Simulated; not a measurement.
**HfAs: from a trial structure to a relaxed crystal**

The calculation used DFT PBE, scalar-relativistic, plane waves, PAW. Cutoff 420 eV, Γ-centred k mesh, Gaussian smearing, no spin polarisation in the final step.

A relaxed cell is given with its space group left out.

```
CELL_PARAMETERS angstrom
3.79110 0.00000 0.00000
-1.89555 3.28319 0.00000
0.00000 0.00000 6.55846
ATOMIC_POSITIONS crystal
Hf 0.00000 0.00000 0.00000
Hf 0.00000 0.00000 0.50000
As 0.33333 0.66667 0.25000
As 0.66667 0.33333 0.75000
```

The zero of energy is the elements' standard structures at the same level; no fitted shifts are applied.

(1) What space group does it have?

(2) What is its formation energy per atom?

(3) Is it a metal?

Results:

(1) P6_3/mmc (No. 194). Conventional cell: a = 3.791 Å, c = 6.558 Å. Around Hf lie 6 As at 2.73 Å; As has 6 Hf at 2.73 Å.

(2) -0.95 eV/atom.

(3) Yes, bands cross the Fermi level on the 12×12×8 mesh.

The final run used a 12×12×8 mesh on its 4-atom cell and 0.10 eV smearing. The k mesh leaves about 4 meV/atom of noise in metals. Spin–orbit coupling is left out. The cell came from a trial start, so HfAs may not exist in this structure.

Cost: 3 runs of about 2.3 core-minutes in all, on Intel Xeon Platinum 8259CL (Skylake/Cascade Lake) (shared hosts).